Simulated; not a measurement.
Method: DFT PBE, scalar-relativistic, plane waves, PAW. Settings: cutoff 420 eV, Γ-centred meshes spaced at most about 0.3 Å⁻¹, and about 0.25 Å⁻¹ or finer for metals (2π included), Gaussian smearing. No spin polarisation.

Temperature and zero-point effects are left out.

Two relaxed structures of LuBeSi4:

A.

```cif
data_structure
_symmetry_space_group_name_H-M 'P-3m1'
_symmetry_Int_Tables_number 164
_cell_length_a 3.1148
_cell_length_b 3.1148
_cell_length_c 11.4700
_cell_angle_alpha 90.000
_cell_angle_beta 90.000
_cell_angle_gamma 120.000
_cell_volume 96.38
loop_
_atom_site_label
_atom_site_type_symbol
_atom_site_symmetry_multiplicity
_atom_site_Wyckoff_symbol
_atom_site_fract_x
_atom_site_fract_y
_atom_site_fract_z
_atom_site_occupancy
Lu1 Lu 1 a 0.00000 0.00000 0.00000 1
Be1 Be 1 b 0.00000 0.00000 0.50000 1
Si1 Si 2 d 0.66667 0.33333 0.79485 1
Si2 Si 2 d 0.66667 0.33333 0.36165 1
```

B.

```cif
data_structure
_symmetry_space_group_name_H-M 'F-43m'
_symmetry_Int_Tables_number 216
_cell_length_a 7.1531
_cell_length_b 7.1531
_cell_length_c 7.1531
_cell_angle_alpha 90.000
_cell_angle_beta 90.000
_cell_angle_gamma 90.000
_cell_volume 366.00
loop_
_atom_site_label
_atom_site_type_symbol
_atom_site_symmetry_multiplicity
_atom_site_Wyckoff_symbol
_atom_site_fract_x
_atom_site_fract_y
_atom_site_fract_z
_atom_site_occupancy
Lu1 Lu 4 a 0.00000 0.00000 0.00000 1
Be1 Be 4 d 0.25000 0.25000 0.75000 1
Si1 Si 16 e 0.87606 0.37606 0.87606 1
```

Problem. Which is lower in energy, and by how much?

Solution. B is lower, by 164 meV/atom. A has space group P-3m1 (No. 164), 16.1 Å³/atom and no gap on its mesh; B has space group F-43m (No. 216), 15.2 Å³/atom and no gap. Counting Si atoms around Be and Lu (those within 1.25 times the shortest such distance or 1.15 times the sum of covalent radii; the shortest distance is added where it is long for a bond), A has Lu 6, Be 6 and B has Lu 12, Be 12 from 3.0 Å. A holds Si–Si nets (shortest 2.54 Å); B holds Si–Si bonds in all directions (shortest 2.51 Å). The denser one is the lower, and pressure would at first widen the difference. Even the lower one lies +0.12 eV/atom against the reference forms of the elements (uncorrected), so neither is stable at this level. In A, around Lu lie 6 Si at 2.96 Å and 6 Lu at 3.11 Å; around Be lie 6 Si at 2.40 Å; Si on its first site has 3 Si at 2.54 Å, 3 Lu at 2.96 Å and 6 Si at 3.11 Å; 1 more site not described. In B, Lu has 12 Si at 2.97 Å and 4 Be at 3.10 Å; Be is surrounded by 12 Si at 2.96 Å and 4 Lu at 3.10 Å; Si has 6 Si at 2.51–2.55 Å, 3 Be at 2.96 Å and 3 Lu at 2.97 Å. Both come from invented guesses. The lowest form computed isn't among them: it has space group P4/mmm (No. 123), 16.4 Å³/atom and lies 165 meV/atom below the best shown.

Cells relaxed within their symmetry can be saddle points. Some types were kept out of the candidates beforehand, so the set may lack a known form.
